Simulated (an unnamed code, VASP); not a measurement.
# Si24H8O3: VASP beside the unnamed code, part 2 of 2

Aim: how closely do two programs agree when they are given the same cell, functional and k mesh? The cell is taken from a series of runs on this material, whose earlier steps may have relaxed, scaled, displaced or heated it; both programs get it as it stands.

VASP 6.6.1 and the unnamed code.

So far: Set-up; VASP: single point, PBE.

### Step 3. The unnamed code: single point, PBE

Level of this step: the unnamed code beside VASP: Kohn-Sham DFT, plane waves, PBE (unnamed code).

The unnamed code runs on its default PAW (the set named soft_2) files.

The same cell, functional, mesh and smearing now go to the unnamed code, which takes its cutoff from its data sets.

File input.yaml:

```yaml
crystal:
  lattice:
    - [7.6791796437, 0.0, 0.0]
    - [3.8395898218, 6.6503646517, 0.0]
    - [0.0, 0.0, 24.7837769138]
  atoms:
    - { symbol: H, position: [0.0, 0.0, 0.7425732406] }
    - { symbol: H, position: [0.4890101088, 0.0219797824, 0.6825574827] }
    - { symbol: H, position: [0.0219797824, 0.4890101088, 0.6825574827] }
    - { symbol: H, position: [0.4890101088, 0.4890101088, 0.6825574827] }
    - { symbol: Si, position: [0.0, 0.0, 0.6831088325] }
    - { symbol: O, position: [0.8885241368, 0.2229517264, 0.6579249871] }
    - { symbol: O, position: [0.8885241368, 0.8885241368, 0.6579249871] }
    - { symbol: O, position: [0.2229517264, 0.8885241368, 0.6579249871] }
    - { symbol: Si, position: [0.4944041154, 0.0111917692, 0.6221417328] }
    - { symbol: Si, position: [0.0111917692, 0.4944041154, 0.6221417328] }
    - { symbol: Si, position: [0.4944041154, 0.4944041154, 0.6221417328] }
    - { symbol: Si, position: [0.8250182955, 0.349963409, 0.599403937] }
    - { symbol: Si, position: [0.3333333333, 0.3333333333, 0.5877055722] }
    - { symbol: Si, position: [0.8250182955, 0.8250182955, 0.599403937] }
    - { symbol: Si, position: [0.349963409, 0.8250182955, 0.599403937] }
    - { symbol: Si, position: [0.838473632, 0.3230527359, 0.5024622217] }
    - { symbol: Si, position: [0.3333333333, 0.3333333333, 0.4948936811] }
    - { symbol: Si, position: [0.838473632, 0.838473632, 0.5024622217] }
    - { symbol: Si, position: [0.3230527359, 0.838473632, 0.5024622217] }
    - { symbol: Si, position: [0.1654037751, 0.1654037751, 0.4670663698] }
    - { symbol: Si, position: [0.6691924499, 0.1654037751, 0.4670663698] }
    - { symbol: Si, position: [0.1654037751, 0.6691924499, 0.4670663698] }
    - { symbol: Si, position: [0.6666666667, 0.6666666667, 0.4726268386] }
    - { symbol: Si, position: [0.1666666667, 0.1666666667, 0.37297596] }
    - { symbol: Si, position: [0.6666666667, 0.1666666667, 0.37297596] }
    - { symbol: Si, position: [0.1666666667, 0.6666666667, 0.37297596] }
    - { symbol: Si, position: [0.6666666667, 0.6666666667, 0.37297596] }
    - { symbol: Si, position: [0.0, 0.0, 0.34135233] }
    - { symbol: Si, position: [0.5, 0.0, 0.34135233] }
    - { symbol: Si, position: [0.0, 0.5, 0.34135233] }
    - { symbol: Si, position: [0.5, 0.5, 0.34135233] }
    - { symbol: H, position: [0.0, 0.0, 0.282442826] }
    - { symbol: H, position: [0.5, 0.0, 0.282442826] }
    - { symbol: H, position: [0.0, 0.5, 0.282442826] }
    - { symbol: H, position: [0.5, 0.5, 0.282442826] }
kpoints:
  mp_grid: { grid: [3, 3, 1] }
scf:
  occupations: { method: fermi_dirac, width: 0.02 }
  n_extra_bands: 38
hamiltonian:
  xc: pbe
  pseudopotentials: { kind: paw }
output:
  forces: true
  write_potential: true
  volumetric_format: []
  efg: { contact_densities: true }
  dos:
    projected:
      site_lists:
        adsorbate: [0, 5, 6, 7, 1, 2, 3]
        layer_1: [4, 8, 9, 10]
        layer_2: [11, 12, 13, 14]
        layer_3: [15, 16, 17, 18]
        middle: [19, 20, 21, 22]
        other_layers: [23, 24, 25, 26, 27, 28, 29, 30, 31, 32, 33, 34]
    de: 0.05
    e_range: [-30, 12]
    method: { smearing: { sigma: 0.12, scheme: gaussian } }
  eigenstates:
    kpoints:
      - [0.33333333, -0.33333333, 0.0]
      - [0.25, -0.375, 0.0]
      - [0.16666667, -0.41666667, 0.0]
      - [0.08333333, -0.45833333, 0.0]
      - [0.0, 0.5, 0.0]
      - [-0.08333333, 0.45833333, 0.0]
      - [-0.16666667, 0.41666667, 0.0]
      - [-0.25, 0.375, 0.0]
      - [-0.33333333, 0.33333333, 0.0]
      - [-0.41666667, 0.29166667, 0.0]
      - [0.5, 0.25, 0.0]
      - [0.41666667, 0.20833333, 0.0]
      - [0.33333333, 0.16666667, 0.0]
      - [0.25, 0.125, 0.0]
      - [0.16666667, 0.08333333, 0.0]
      - [0.08333333, 0.04166667, 0.0]
      - [0.0, 0.0, 0.0]
      - [0.07142857, 0.0, 0.0]
      - [0.14285714, 0.0, 0.0]
      - [0.21428571, 0.0, 0.0]
      - [0.28571429, 0.0, 0.0]
      - [0.35714286, 0.0, 0.0]
      - [0.42857143, 0.0, 0.0]
      - [0.5, 0.0, 0.0]
      - [-0.42857143, 0.0, 0.0]
      - [-0.35714286, 0.0, 0.0]
      - [-0.28571429, 0.0, 0.0]
      - [-0.21428571, 0.0, 0.0]
      - [-0.14285714, 0.0, 0.0]
      - [-0.07142857, 0.0, 0.0]
      - [0.04166667, 0.08333333, 0.0]
      - [0.08333333, 0.16666667, 0.0]
      - [0.125, 0.25, 0.0]
      - [0.16666667, 0.33333333, 0.0]
      - [0.20833333, 0.41666667, 0.0]
      - [0.25, 0.5, 0.0]
      - [0.29166667, -0.41666667, 0.0]
    e_range: [-8.0, 6.0]
    unfold:
      supercell_matrix: [[2, 0, 0], [0, 2, 0], [0, 0, 1]]
      layers:
        axis: 3
        edges: [0.121047, 0.390696, 0.390796, 0.610671, 0.610771, 0.903966]
efield:
  axis: 3
  dipole_correction: true
```

On the command line:

```
$ dft run input.yaml --threads 4 --pin off --max-ram 8192MiB --backend cpu --events-out ev --progress --plain --runs-dir out
```

Numbers of over 12 decimals in the logs are rounded to 6 here.

What it wrote:

```text
scf.n_extra_bands = 38 over 61 filled bands (N_el = 122.0): the run solves 99 bands
Engine: dft, x86_64-unknown-linux-gnu
Pseudopotentials: kind: paw
Pseudopotential: H, paw, valence charge 1, recommended cutoff 420 eV (normal), H.paw
Pseudopotential: Si, paw, valence charge 4, recommended cutoff 420 eV (normal), Si.paw
Pseudopotential: O, paw, valence charge 6, recommended cutoff 420 eV (normal), O.paw
Functional definition: PBE
  parameter kappa = 0.804
  parameter beta = 0.066725
  exchange = pbe_x(kappa = kappa, mu = beta*pi^2/3)
  correlation = pbe_c(beta = beta)
Crystal: 35 atoms, lattice volume = 1265.691 Å³
Basis set: ecut = 420 eV, 24701 PW (Γ), exchange–correlation on 108×108×360 points (8 copies of the dense FFT grid, shifted against one another)
Bands: 99, of which v1, the nominal top of the filled ones, is band 61 counted from 1 (60 counted from 0)
Symmetry: 6 space group operations
Space group: P3m1 (ITA 156), of the structure as read, at distance tolerance 1.1e-4 Å
k-points: 3 of 9 (time reversal used)
Non-local potential: H, projectors of the file, l = 0: 2, l = 1: 1
Non-local potential: Si, projectors of the file, l = 0: 2, l = 1: 2, l = 2: 2
Non-local potential: O, projectors of the file, l = 0: 2, l = 1: 2, l = 2: 1
PAW form: soft (Blöchl's): semilocal exchange-correlation on the pseudo side does not see the compensation charge
PAW one-centre angular grid: H, 110 points (default); XC on 64 Gauss nodes
PAW one-centre angular grid: Si, 110 points (default); XC on 64 Gauss nodes
PAW one-centre angular grid: O, 110 points (default); XC on 64 Gauss nodes
Initial density: superposition of atomic densities (neutral atoms: chi_scale 0, normalization atom), corrected by the library's trained network
Initial wavefunctions: pseudopotential atomic-orbital guess
Functional: x = pbe(κ = 0.804, μ = 0.219515), c = pbe(β = 0.066725)
SCF iter   1: F=—  HF=-17088.409876 eV  |F-HF|=—  |Δ(HF+E_count)|=         —  Δρ=2.53e-3  dr2=4.49e-1  ethr=1.77e-3  p=-0.060 e·Å  D=-8.62e-3 V/Å  ΔV_dip=0.21 eV  dr2_dipole=2.32e-3  V_vac-E_F(+/−)=4.16/3.95 eV  ⟨swp⟩=8.3  Hψ=1641  notcnv=0  defer=39
efield: sawtooth ramp at fractional position 0.9625 (placed from the atoms, in the widest stretch of the axis that holds none; the zero of the levels goes with the place), width 0.1000; the density the first Hamiltonian is built on has a dipole p = -0.060 e·Å; the dipole correction subtracts the counter field D = -8.62e-3 V/Å, which shifts the + side's vacuum level by +0.21 eV against the − side's; the planar-averaged density in the ramp window peaks in size at 1.5e-5 e/Å³
preconditioner: auto → Resta (q_TF=auto, 1.847 Å⁻¹)  ε∞=2.7  [insulator: Δε(μ)=1.069 eV  Ē_g=8.718 eV  σ=0.020 eV  W_gap=1.00  n_scr=134 (ndim 8)  ℏωp=11.2 eV  f_vac=0.515  D(μ)=0.00/eV (n_scr^D=0)  ε∞_Penn≈2.7  vacuum switching on, ρ_ref=5.5e-3 e/Å³]
SCF iter   2: F=—  HF=-17088.344533 eV  |F-HF|=—  |Δ(HF+E_count)|=   6.53e-2  Δρ=1.35e-3  dr2=5.20e-2  ethr=3.68e-4  p=-0.089 e·Å  D=-1.27e-2 V/Å  ΔV_dip=0.32 eV  dr2_dipole=1.86e-3  V_vac-E_F(+/−)=4.54/4.22 eV  ⟨swp⟩=3.3  Hψ=452  notcnv=0  defer=93
SCF iter   3: F=—  HF=-17088.339703 eV  |F-HF|=—  |Δ(HF+E_count)|=   4.83e-3  Δρ=6.34e-4  dr2=7.25e-3  ethr=4.26e-5  p=-0.064 e·Å  D=-9.09e-3 V/Å  ΔV_dip=0.23 eV  dr2_dipole=1.03e-3  V_vac-E_F(+/−)=4.43/4.21 eV  ⟨swp⟩=3.3  Hψ=352  notcnv=0  defer=93
SCF iter   4: F=—  HF=-17088.341671 eV  |F-HF|=—  |Δ(HF+E_count)|=   1.97e-3  Δρ=3.15e-4  dr2=6.09e-3  ethr=5.95e-6  p=-0.089 e·Å  D=-1.28e-2 V/Å  ΔV_dip=0.32 eV  dr2_dipole=2.55e-3  V_vac-E_F(+/−)=4.49/4.17 eV  ⟨swp⟩=2.0  Hψ=365  notcnv=0  defer=93
SCF iter   5: F=—  HF=-17088.341484 eV  |F-HF|=—  |Δ(HF+E_count)|=   1.86e-4  Δρ=1.07e-4  dr2=1.66e-4  ethr=4.99e-6  p=-0.070 e·Å  D=-9.95e-3 V/Å  ΔV_dip=0.25 eV  dr2_dipole=3.56e-6  V_vac-E_F(+/−)=4.47/4.22 eV  ⟨swp⟩=1.7  Hψ=296  notcnv=0  defer=93
SCF iter   6: F=—  HF=-17088.341624 eV  |F-HF|=—  |Δ(HF+E_count)|=   1.40e-4  Δρ=4.80e-5  dr2=2.99e-5  ethr=1.36e-7  p=-0.070 e·Å  D=-9.99e-3 V/Å  ΔV_dip=0.25 eV  dr2_dipole=2.84e-7  V_vac-E_F(+/−)=4.47/4.22 eV  ⟨swp⟩=2.0  Hψ=463  notcnv=0  defer=93
SCF iter   7: F=—  HF=-17088.341545 eV  |F-HF|=—  |Δ(HF+E_count)|=   7.89e-5  Δρ=1.64e-5  dr2=3.89e-6  ethr=2.45e-8  p=-0.070 e·Å  D=-9.94e-3 V/Å  ΔV_dip=0.25 eV  dr2_dipole=1.78e-9  V_vac-E_F(+/−)=4.47/4.22 eV  ⟨swp⟩=2.0  Hψ=384  notcnv=0  defer=93
SCF iter   8: F=—  HF=-17088.341549 eV  |F-HF|=—  |Δ(HF+E_count)|=   3.18e-6  Δρ=4.32e-6  dr2=3.36e-7  ethr=3.18e-9  p=-0.069 e·Å  D=-9.93e-3 V/Å  ΔV_dip=0.25 eV  dr2_dipole=3.92e-10  V_vac-E_F(+/−)=4.47/4.22 eV  ⟨swp⟩=2.0  Hψ=387  notcnv=0  defer=93
SCF iter   9: F=-17088.341549 eV  HF=-17088.341549 eV  |F-HF|=3.40e-8  |Δ(HF+E_count)|=   3.75e-7  Δρ=1.43e-6  dr2=3.32e-8  ethr=8.20e-11  p=-0.069 e·Å  D=-9.93e-3 V/Å  ΔV_dip=0.25 eV  dr2_dipole=6.97e-10  V_vac-E_F(+/−)=4.47/4.22 eV  ⟨swp⟩=25.7  Hψ=3220  notcnv=0
SCF 1 converged in 9 iterations: F = -17088.341549 eV  dr2 = 3.32e-8
[...]
atom  19  Si     0.00212308    -0.00122576     0.00153728
  atom  20  Si     0.00325452     0.00187900    -0.00009275
  atom  21  Si    -0.00325452     0.00187900    -0.00009275
  atom  22  Si     0.00000000    -0.00375799    -0.00009275
  atom  23  Si     0.00000000     0.00000000    -0.00120432
  atom  24  Si    -0.10778838    -0.06223165    -0.29672166
  atom  25  Si     0.10778838    -0.06223165    -0.29672166
  atom  26  Si    -0.00000000     0.12446330    -0.29672166
  atom  27  Si     0.00000000    -0.00000000     0.53493352
  atom  28  Si     0.00000000     0.00000000     0.72947559
  atom  29  Si    -0.00000000     0.08799828     0.90817883
  atom  30  Si     0.07620874    -0.04399914     0.90817883
  atom  31  Si    -0.07620874    -0.04399914     0.90817883
  atom  32  H     -0.00000000     0.00000000    -0.78764941
  atom  33  H      0.00000000    -0.04365834    -0.77351742
  atom  34  H     -0.03780923     0.02182917    -0.77351742
  atom  35  H      0.03780923     0.02182917    -0.77351742
  max |Σ_I F_I| component: 5.32e-5 eV/Å
--- PAW observables at the nuclei: V_zz in 10²¹ V/m², potentials from the cell's mean, atoms counted from 1 ---
  atom   1  H  V_zz =    +1.408630   η = 0.0000   by run symmetry: allowed
            electrostatic potential = -34.916211 V   contact ρ = 3.034870 e/Å³
  atom   2  H  V_zz =    +1.325838   η = 0.0030   by run symmetry: allowed
            electrostatic potential = -34.998986 V   contact ρ = 2.925000 e/Å³
  atom   3  H  V_zz =    +1.325838   η = 0.0030   by run symmetry: allowed
            electrostatic potential = -34.998986 V   contact ρ = 2.925000 e/Å³
  atom   4  H  V_zz =    +1.325838   η = 0.0030   by run symmetry: allowed
            electrostatic potential = -34.998986 V   contact ρ = 2.925000 e/Å³
  atom   5  Si V_zz =    -4.144187   η = 0.0000   by run symmetry: allowed
            electrostatic potential = -1350.302016 V   contact ρ = 12804.511058 e/Å³
  atom   6  O  V_zz =    +8.797843   η = 0.5671   by run symmetry: allowed
            electrostatic potential = -613.869773 V   contact ρ = 2155.566789 e/Å³
  atom   7  O  V_zz =    +8.797843   η = 0.5671   by run symmetry: allowed
            electrostatic potential = -613.869773 V   contact ρ = 2155.566789 e/Å³
  atom   8  O  V_zz =    +8.797843   η = 0.5671   by run symmetry: allowed
            electrostatic potential = -613.869773 V   contact ρ = 2155.566789 e/Å³
  atom   9  Si V_zz =    -0.710567   η = 0.7364   by run symmetry: allowed
            electrostatic potential = -1352.106233 V   contact ρ = 12809.939018 e/Å³
  atom  10  Si V_zz =    -0.710567   η = 0.7364   by run symmetry: allowed
            electrostatic potential = -1352.106233 V   contact ρ = 12809.939018 e/Å³
  atom  11  Si V_zz =    -0.710567   η = 0.7364   by run symmetry: allowed
            electrostatic potential = -1352.106233 V   contact ρ = 12809.939018 e/Å³
  atom  12  Si V_zz =    +5.830667   η = 0.7460   by run symmetry: allowed
            electrostatic potential = -1350.813431 V   contact ρ = 12810.196252 e/Å³
  atom  13  Si V_zz =    -0.851558   η = 0.0000   by run symmetry: allowed
            electrostatic potential = -1351.634868 V   contact ρ = 12809.809176 e/Å³
  atom  14  Si V_zz =    +5.830667   η = 0.7460   by run symmetry: allowed
            electrostatic potential = -1350.813431 V   contact ρ = 12810.196251 e/Å³
  atom  15  Si V_zz =    +5.830667   η = 0.7460   by run symmetry: allowed
            electrostatic potential = -1350.813431 V   contact ρ = 12810.196251 e/Å³
  atom  16  Si V_zz =    +1.209056   η = 0.0472   by run symmetry: allowed
            electrostatic potential = -1351.238885 V   contact ρ = 12811.319456 e/Å³
  atom  17  Si V_zz =    -0.188348   η = 0.0000   by run symmetry: allowed
            electrostatic potential = -1351.457709 V   contact ρ = 12810.185269 e/Å³
  atom  18  Si V_zz =    +1.209056   η = 0.0472   by run symmetry: allowed
            electrostatic potential = -1351.238885 V   contact ρ = 12811.319456 e/Å³
  atom  19  Si V_zz =    +1.209056   η = 0.0472   by run symmetry: allowed
            electrostatic potential = -1351.238885 V   contact ρ = 12811.319456 e/Å³
  atom  20  Si V_zz =    -0.128421   η = 0.6153   by run symmetry: allowed
            electrostatic potential = -1351.355689 V   contact ρ = 12810.305478 e/Å³
  atom  21  Si V_zz =    -0.128421   η = 0.6153   by run symmetry: allowed
            electrostatic potential = -1351.355689 V   contact ρ = 12810.305478 e/Å³
  atom  22  Si V_zz =    -0.128421   η = 0.6153   by run symmetry: allowed
            electrostatic potential = -1351.355689 V   contact ρ = 12810.305478 e/Å³
  atom  23  Si V_zz =    +1.019748   η = 0.0000   by run symmetry: allowed
            electrostatic potential = -1350.761053 V   contact ρ = 12811.202245 e/Å³
  atom  24  Si V_zz =    -0.224576   η = 0.4372   by run symmetry: allowed
            electrostatic potential = -1351.440434 V   contact ρ = 12810.096529 e/Å³
  atom  25  Si V_zz =    -0.224576   η = 0.4372   by run symmetry: allowed
[...]
atom  26  Si V_zz =    -0.224576   η = 0.4372   by run symmetry: allowed
[...]
atom  27  Si V_zz =    +2.425053   η = 0.0000   by run symmetry: allowed
[...]
atom  28  Si V_zz =    -1.788635   η = 0.0000   by run symmetry: allowed
            electrostatic potential = -1351.522418 V   contact ρ = 12809.562571 e/Å³
  atom  29  Si V_zz =    -1.838154   η = 0.1603   by run symmetry: allowed
            electrostatic potential = -1351.420898 V   contact ρ = 12809.590880 e/Å³
  atom  30  Si V_zz =    -1.838154   η = 0.1603   by run symmetry: allowed
            electrostatic potential = -1351.420898 V   contact ρ = 12809.590880 e/Å³
  atom  31  Si V_zz =    -1.838154   η = 0.1603   by run symmetry: allowed
            electrostatic potential = -1351.420898 V   contact ρ = 12809.590880 e/Å³
  atom  32  H  V_zz =    +1.590274   η = 0.0000   by run symmetry: allowed
            electrostatic potential = -34.718874 V   contact ρ = 3.008097 e/Å³
  atom  33  H  V_zz =    +1.587228   η = 0.0026   by run symmetry: allowed
            electrostatic potential = -34.576544 V   contact ρ = 3.001043 e/Å³
  atom  34  H  V_zz =    +1.587228   η = 0.0026   by run symmetry: allowed
            electrostatic potential = -34.576544 V   contact ρ = 3.001043 e/Å³
  atom  35  H  V_zz =    +1.587228   η = 0.0026   by run symmetry: allowed
            electrostatic potential = -34.576544 V   contact ρ = 3.001043 e/Å³
--- Band table (eV) ---
  k-point 0: bands = [... 57 lower, -0.8408, -0.7752, -0.4809, -0.4809, 0.6043, 0.6902, 0.9176, 0.9176, ... 34 higher]
  k-point 1: bands = [... 57 lower, -1.2563, -1.1767, -1.0741, -0.7887, 0.8284, 1.0725, 1.3596, 1.7765, ... 34 higher]
  k-point 2: bands = [... 57 lower, -1.7413, -1.4727, -1.2943, -1.1437, 1.3544, 1.4052, 1.7019, 2.3174, ... 34 higher]
```

Run time: 2.7 min. Hardware: 4 threads of Intel Xeon at 2.80GHz (Skylake/Cascade Lake), shared host; peak memory 4.9 GiB.

The column dr2 measures how far the density is from self-consistency, as an energy; F and HF (Harris–Foulkes) agree once it is small.

### Step 4. Differences

Known differences besides the potentials themselves: the cutoff is 420 eV in the unnamed code and 520 eV in VASP (PREC = Accurate, projectors in real space). Total energies have different zeros and are not compared.

Both answers:

| quantity | unnamed code | VASP | difference |
| --- | --- | --- | --- |
| gap on the k mesh (eV) | 1.085 | 1.086 | -0.001 |

Forces on 10 of the 35 atoms, those with the largest forces and the largest differences (eV/Å; atoms numbered as in POSCAR):

| atom | unnamed code x, y, z | VASP x, y, z |
| --- | --- | --- |
| H5 | 0.000, 0.000, -0.788 | 0.000, 0.000, -0.774 |
| H6 | 0.000, -0.044, -0.774 | 0.000, -0.044, -0.759 |
| H7 | -0.038, 0.022, -0.774 | -0.038, 0.022, -0.759 |
| H8 | 0.038, 0.022, -0.774 | 0.038, 0.022, -0.759 |
| Si9 | 0.000, 0.000, -0.017 | 0.000, 0.000, 0.115 |
| Si15 | -0.002, -0.001, -0.002 | -0.038, -0.022, -0.030 |
| Si16 | 0.002, -0.001, -0.002 | 0.038, -0.022, -0.030 |
| Si30 | 0.000, 0.088, 0.908 | 0.000, 0.089, 0.901 |
| Si31 | 0.076, -0.044, 0.908 | 0.077, -0.044, 0.901 |
| Si32 | -0.076, -0.044, 0.908 | -0.077, -0.044, 0.901 |

The forces differ by 16 meV/Å r.m.s., which is 6.9 % of the r.m.s. force of 0.238 eV/Å (both taken over all components). A gap on the mesh is an upper bound, since the band edges may lie between its points. Where the cell holds vacuum, a pressure given here is an average over it and none of the material.

### Step 5. Outcome

| Quantity | Value |
| --- | --- |
| r.m.s. force difference (single point, PBE) | 6.9 % of the r.m.s. force |

**Reading.** The r.m.s. force difference is 6.9 % of the r.m.s. force (single point, PBE), beyond the 3 % picked in this series as the mark of a large difference. What causes the difference of the single point, PBE pair stays open here. Such differences can come from data sets, numerical settings and the points named under the comparisons, not from the functional's error against experiment.

[Lines on the potential files, build, host, timing and source positions are cut from VASP's logs without a mark.]

[Logs are printed without paths, hosts, clocks, repeated set-up lines and the standing remarks that a program may print on its own settings, such as how far it seeks lower states.]

[Hosts, paths, dates, database ids (printed as entryN), source tags and the programs' standing remarks are cut or masked in the printed files.]

[VASP runs that did not converge can be left out without a line of their own.]
